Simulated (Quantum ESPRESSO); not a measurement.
## PtI2: single point with LDA+U

PtI2:

```
Pt I
1.0
     2.20391    1.27243    6.66324
    -2.20391    1.27243    6.66324
     0.00000   -2.54485    6.66324
Pt I
1 2
Direct
  0.00000 0.00000 0.00000
  0.25200 0.25200 0.25200
  0.74800 0.74800 0.74800
```

The cell was built by a generator and needn't be a form met in nature.

```yaml
Program: Quantum ESPRESSO 7.5
Task: single point
Functional: LDA
Potentials_or_basis: GBRV 1.5 LDA
Cutoff: 612 eV
Density_cutoff: 4898 eV
k_mesh: 2 × 2 × 2
Occupations: gaussian, width 0.05 eV
Spin: collinear spin, ferromagnetic start
Starting_moments: "[2.0, 0.0, 0.0] μB"
Hubbard_terms: Pt d U = 6 eV
Hubbard_projectors: ortho-atomic
Double: 4
Magnetic_state_asked_for: free
Moments_locked: none
Start_of_the_occupations: random3
Form_of_the_LDA_correlation: PZ81
Formal_shell_electrons: 1 d8
Mixing_beta: 0.3
Nosym: yes
SCF_threshold: 7.5e-07 Ry
Most_SCF_iterations: 100
Mixing_ndim: 12
```

The largest force is 1.552 eV/Å. The band gap on the k mesh is 0.53 eV, indirect (least direct gap 0.93 eV). The net moment is 2.00 μB per cell. The absolute moment is 2.04 μB per cell. The site moments are Pt +0.94; I +0.39 μB and the valence electrons inside the program's atomic spheres are Pt 14.44; I 4.79.

Forces on the atoms (eV/Å):
```
Pt   0.000  0.000  0.000
I    0.000  0.001  1.552
I    0.000 -0.001 -1.552
```

Levels at points of the mesh, in eV from the valence-band top:
Spin up:
| k point | band 12 | band 13 | band 14 | band 15 | band 16 | band 17 | band 18 | band 19 | band 20 | band 21 |
| --- | --- | --- | --- | --- | --- | --- | --- | --- | --- | --- |
| (0.00, 0.00, 0.00) | -1.05 | -1.04 | -0.64 | -0.17 | -0.17 | 1.87 | 4.10 | 6.22 | 6.22 | 7.58 |
| (0.00, 0.00, -0.50) | -3.07 | -2.14 | -1.88 | -0.81 | -0.40 | 2.75 | 4.99 | 6.87 | 7.62 | 7.72 |
| (0.00, -0.50, 0.00) | -3.07 | -2.14 | -1.88 | -0.81 | -0.40 | 2.75 | 4.99 | 6.87 | 7.62 | 7.72 |
| (0.00, -0.50, -0.50) | -3.41 | -2.13 | -1.68 | -0.02 | 0.00 | 1.94 | 4.53 | 6.42 | 6.63 | 7.31 |
| (-0.50, 0.00, 0.00) | -3.07 | -2.14 | -1.88 | -0.81 | -0.40 | 2.75 | 4.99 | 6.87 | 7.62 | 7.72 |
| (-0.50, 0.00, -0.50) | -3.41 | -2.13 | -1.68 | -0.02 | 0.00 | 1.94 | 4.53 | 6.42 | 6.63 | 7.31 |
| (-0.50, -0.50, 0.00) | -3.41 | -2.13 | -1.68 | -0.02 | 0.00 | 1.94 | 4.53 | 6.42 | 6.63 | 7.31 |
| (-0.50, -0.50, -0.50) | -2.07 | -1.22 | -1.22 | 0.00 | 0.00 | 3.17 | 4.37 | 6.58 | 6.59 | 7.62 |
Spin down:
| k point | band 10 | band 11 | band 12 | band 13 | band 14 | band 15 | band 16 | band 17 | band 18 | band 19 |
| --- | --- | --- | --- | --- | --- | --- | --- | --- | --- | --- |
| (0.00, 0.00, 0.00) | -2.76 | -2.74 | -0.75 | -0.75 | -0.35 | 0.96 | 0.98 | 2.10 | 4.22 | 6.38 |
| (0.00, 0.00, -0.50) | -2.82 | -2.65 | -2.36 | -1.89 | -1.62 | 0.54 | 0.75 | 3.04 | 5.13 | 7.05 |
| (0.00, -0.50, 0.00) | -2.82 | -2.63 | -2.38 | -1.89 | -1.62 | 0.53 | 0.77 | 3.04 | 5.13 | 7.05 |
| (0.00, -0.50, -0.50) | -3.14 | -2.56 | -2.13 | -1.87 | -1.41 | 1.08 | 1.10 | 2.19 | 4.67 | 6.61 |
| (-0.50, 0.00, 0.00) | -2.82 | -2.64 | -2.37 | -1.89 | -1.62 | 0.53 | 0.76 | 3.04 | 5.13 | 7.05 |
| (-0.50, 0.00, -0.50) | -3.14 | -2.55 | -2.14 | -1.87 | -1.41 | 1.09 | 1.10 | 2.19 | 4.67 | 6.61 |
| (-0.50, -0.50, 0.00) | -3.14 | -2.57 | -2.12 | -1.87 | -1.41 | 1.08 | 1.11 | 2.19 | 4.67 | 6.62 |
| (-0.50, -0.50, -0.50) | -2.69 | -2.41 | -1.80 | -0.92 | -0.92 | 1.09 | 1.11 | 3.44 | 4.48 | 6.75 |

Eigenvalues of the final occupation matrices:
```tsv
site	spin	trace	eigenvalues
Pt 1 5d	1	4.98	0.99 0.99 0.99 1.00 1.00
Pt 1 5d	2	4.08	0.56 0.56 0.99 0.99 0.99
```

It took 110 s on 1 thread of Arm Neoverse V1, with other jobs on the host, peak memory 0.4 GiB.

Caveat: the k mesh is coarse (spacing up to 0.84 Å⁻¹), so the values aren't converged; spin-orbit coupling is left out, which moves the levels of the heavy elements; forces of over 1 eV/Å show positions far from the minimum, so gaps and moduli don't describe the material at rest. The state reached can hang on the start; a lower one may exist.
